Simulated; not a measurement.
input.yaml

```yaml
crystal:
  lattice:
    - [6.5641808495, 0.0, 0.0]
    - [0.0, 6.5641808495, 0.0]
    - [0.0, 0.0, 6.5641808495]
  atoms:
    - { symbol: "Y", position: [1.0, 0.0, 0.0] }
    - { symbol: "Y", position: [0.5, 0.5, 0.5] }
    - { symbol: "Y", position: [0.25, 1.0, 0.5] }
    - { symbol: "Y", position: [0.75, 1.0, 0.5] }
    - { symbol: "Y", position: [0.5, 0.25, 0.0] }
    - { symbol: "Y", position: [0.5, 0.75, 0.0] }
    - { symbol: "Y", position: [0.0, 0.5, 0.25] }
    - { symbol: "Y", position: [1.0, 0.5, 0.75] }
hamiltonian:
  xc: rpbe
  pseudopotentials:
    kind: paw
    paw:
      "Y": "pseudopotentials/Y.paw"
basis:
  ecutwfc: 420
  fft_grid_basis: typed
kpoints:
  mp_grid: { grid: [5, 5, 5], shift: [0, 0, 0] }
magnetization:
  spin_polarized: false
scf:
  occupations: { method: fermi_dirac, width: 0.1 }
```

Terminal output

```
Engine: dft, aarch64-unknown-linux-gnu
Pseudopotentials: kind: paw
Pseudopotential: Y, paw, valence charge 11, recommended cutoff 420 eV (normal) 
Functional definition: RPBE
  parameter kappa = 0.804
  parameter beta = 0.06672455060314922
  exchange = rpbe_x(kappa = kappa, mu = beta*pi^2/3)
  correlation = pbe_c(beta = beta)
Crystal: 8 atoms, lattice volume = 282.841 Å³
Basis set: ecut = 420 eV, 5497 PW (Γ)
Bands: 53, of which v1, the nominal top of the filled ones, is band 44 counted from 1 (43 counted from 0)
Symmetry: 48 space group operations
Space group: Pm-3n (ITA 223), of the structure as read, at distance tolerance 6.6e-5 Å
k-points: 10 of 125
Non-local potential: Y, projectors of the file, l = 0: 3, l = 1: 2, l = 2: 2, l = 3: 1
PAW form: soft (Blöchl's): semilocal exchange-correlation on the pseudo side does not see the compensation charge
PAW frozen core: Y, regenerated for the run's functional, and the local potential with it (the file was generated under x = pbe(κ = 0.804, μ = 0.2195149727645171), c = pbe(β = 0.06672455060314922))
PAW one-centre angular grid: Y, 590 points (default); XC on 64 Gauss nodes
Initial density: superposition of atomic densities (neutral atoms: chi_scale 0, normalization atom), corrected by the library's trained network
Initial wavefunctions: pseudopotential atomic-orbital guess
Functional: x = rpbe, c = pbe(β = 0.06672455060314922)
SCF iter   1: F=—  HF=-30842.140557 eV  |F-HF|=—  |Δ(HF+E_count)|=         —  Δρ=4.12e-3  dr2=9.53e-2  ethr=1.77e-3  ⟨swp⟩=6.3  Hψ=2180  notcnv=0
SCF iter   2: F=—  HF=-30842.142735 eV  |F-HF|=—  |Δ(HF+E_count)|=   2.18e-3  Δρ=1.97e-3  dr2=1.18e-2  ethr=1.08e-4  ⟨swp⟩=2.0  Hψ=688  notcnv=0
SCF iter   3: F=—  HF=-30842.145772 eV  |F-HF|=—  |Δ(HF+E_count)|=   3.04e-3  Δρ=6.79e-4  dr2=1.21e-3  ethr=1.34e-5  ⟨swp⟩=2.0  Hψ=662  notcnv=0
SCF iter   4: F=—  HF=-30842.146313 eV  |F-HF|=—  |Δ(HF+E_count)|=   5.40e-4  Δρ=1.15e-4  dr2=3.84e-5  ethr=1.37e-6  ⟨swp⟩=2.1  Hψ=697  notcnv=0
SCF iter   5: F=—  HF=-30842.146186 eV  |F-HF|=—  |Δ(HF+E_count)|=   1.27e-4  Δρ=3.66e-5  dr2=3.96e-6  ethr=4.36e-8  ⟨swp⟩=2.3  Hψ=777  notcnv=0
SCF iter   6: F=-30842.146186 eV  HF=-30842.146186 eV  |F-HF|=3.56e-8  |Δ(HF+E_count)|=   5.45e-7  Δρ=4.97e-6  dr2=5.70e-8  ethr=1.14e-10  ⟨swp⟩=2.0  Hψ=1516  notcnv=0
SCF 1 converged in 6 iterations: F = -30842.146186 eV  dr2 = 5.70e-8
SCF converged after 6 iterations
Free energy (F): -30842.146186 eV
Harris-Foulkes:  -30842.146186 eV  (|F-HF|=3.56e-8)
Internal energy: -30841.329039 eV  (E = F + TS)
E sigma→0 (E₀):  -30841.737612 eV
Entropy (-TS):   -0.817148 eV (-102.143 meV/atom)
Fermi energy:    8.713941 eV
--- Per-component energies (eV) ---
  E_band       = -1048.576284
  E_kinetic    = 2429.778253
  E_local      = -5147.797933  (includes V_loc(G=0)·N_el)
  E_nonlocal   = 392.981131
  E_hartree    = 1639.298209
  E_xc         = -1383.066488
  E_vxc        = -1583.009255  (∫ρ·V_xc dr)
  E_paw        = -22652.681123  (= ΣΔE_a)
  E_vpaw       = -419.131946  (= ΣTr[D̂ρ^β])
  E_aug_tail   = 0.000027  (compensation charges beyond the density's cutoff)
  E_ewald      = -6119.265815
  E_core_change = -0.575300  (= ΣΔE_core)
  E_smearing   = -0.817148  (= −TS)
  E_closure    = -0.000000  (closes the sum)
  Σ components = -30842.146186   (vs F -30842.146186, Δ=0.00e0)
```

Launched by

```sh
dft run input.yaml --threads 4 --pin off --max-ram 8192MiB --backend cpu --events-out ev --progress --plain --runs-dir out
```

On 4 threads of Arm Neoverse V2 (shared host) this took about 2.3 s of wall time and 7 s of CPU time, with 0.66 GiB at the peak.
